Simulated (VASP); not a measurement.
# V₂N₃: spin-polarised run without U

V₂N₃, P-3m1 (no. 164), 5 atoms in the cell. LDA; PAW potentials V_sv, N (LDA set).

Form of DFT+U: none; U: none; Moments started: antiparallel.

## Input

INCAR:
```
SYSTEM = V2N3
PREC     = Accurate       ! precision mode
ENCUT    = 520            ! plane-wave cutoff, eV
EDIFF    = 1E-6           ! SCF threshold, eV
NELM     = 200            ! most SCF steps
ALGO     = Normal         ! electronic algorithm
ISMEAR   = 0              ! smearing method
SIGMA    = 0.05           ! smearing width, eV
LREAL    = .FALSE.        ! projectors in reciprocal space
LASPH    = .TRUE.         ! aspherical terms in the spheres
LMAXMIX  = 4              ! l up to which the mixer works
LORBIT   = 11             ! projections on sites
LWAVE    = .FALSE.        ! write WAVECAR
LCHARG   = .FALSE.        ! write CHGCAR
GGA      = CA             ! functional
VOSKOWN  = 1            
ISPIN    = 2              ! spin polarisation
MAGMOM   = 3 -3 0 0 0     ! initial moments
ISIF     = 2              ! what is computed and relaxed
AMIX     = 0.2          
BMIX     = 1E-4         
AMIX_MAG = 0.8          
BMIX_MAG = 1E-4          
```

KPOINTS:
```
k-points
0
Gamma
  9 9 4
```

POSCAR:
```
V2N3
1.0
    2.8180178473      0.0000000000      0.0000000000
   -1.4090089237      2.4404750441      0.0000000000
    0.0000000000      0.0000000000      6.2570650000
V N
2 3
Direct
    0.3333333333      0.6666666667      0.6983710000
    0.6666666667      0.3333333333      0.3016290000
    0.0000000000      0.0000000000      0.8930590000
    0.0000000000      0.0000000000      0.1069410000
    0.0000000000      0.0000000000      0.5000000000
```

Commands:
```
cat potpaw_LDA.64/V_sv/POTCAR potpaw_LDA.64/N/POTCAR > POTCAR
mpirun -np 4 vasp_std > vasp.out
```

## Result

- Gap (eV): 0.00
- Largest site moment (muB): 0.00

The moments started antiparallel.

Limits: The cell is the same for all forms and was relaxed for none; one set of starting moments was run, so another spin state or magnetic order may lie lower.

VASP 6.6.1 took 12 s on 4 cores (Intel Xeon 6975P-C (Granite Rapids)), a shared host.
